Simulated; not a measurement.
**WO3 at a changed volume: Electric field gradients**

The cell is a computed structure from the Materials Project (it need not be an observed phase), relaxed with PBE at fixed cell and then changed (volume scaled by 0.98).

Space group P4/ncc:1 (No. 130); a = 5.2014, c = 7.8461 Å.

```
site  Wyckoff  site symmetry       x       y       z
   W       4c            4..  0.0000  0.5000  0.2161
  O5       8f            ..2  0.2982  0.2982  0.7500
 O13       4c            4..  0.0000  0.5000  0.9938
```

One atom of each set is listed.

Method: Kohn–Sham DFT, PBE, plane waves and PAW (field gradients read without the response of the frozen cores, which leaves them typically 4 to 6 % off), scalar-relativistic, 420 eV cutoff, Γ-centred 4×4×3 k-points, Fermi–Dirac smearing 0.02 eV.

C_Q = eQV_zz/h, which is 24.18 MHz for Q = 1 b and V_zz = 10²¹ V/m²; η = (V_xx − V_yy)/V_zz.

17O: I = 5/2, Q = -25.58 mb. Quadrupole moments are those of Pyykkö's year-2017 table.

Q: Which values are expected at the nuclei?

A: 

| site | atoms | first shell | V_xx, V_yy, V_zz (10²¹ V/m²) | η | C_Q (MHz) |
| --- | --- | --- | --- | --- | --- |
| W | 4 | 6 O at 1.74–2.18 Å | -9.06, -9.06, 18.12 | 0.00 | – |
| O5 | 8 | 2 W at 1.89 Å, angle 158° | -1.15, -3.36, 4.51 | 0.49 | -2.79 |
| O13 | 4 | 2 W at 1.74–2.18 Å, angle 180° | -0.80, -0.80, 1.60 | 0.00 | -0.989 |

An axis of threefold or higher order runs through W and O13, so V_zz lies along it and η is zero.

W has no stable isotope with a ground-state quadrupole moment in the table, so no C_Q is given.

Without spin–orbit coupling the gradients at and beside W can be off by some per cent, at some sites by more. At this changed cell the PBE pressure is 8 GPa. The atoms aren't relaxed in the changed cell (largest force 0.5 eV/Å).

Time and hardware: the run behind this (16 atoms in its input) took 8.8 s of wall time on one thread of AMD EPYC 9R14 (Zen 4), with a peak memory of 0.56 GiB. Command: `dft run input.yaml --threads 1 --pin off --max-ram 3072MiB --backend cpu --events-out ev --progress --plain --runs-dir out`. The host was shared, and the program was a development build.
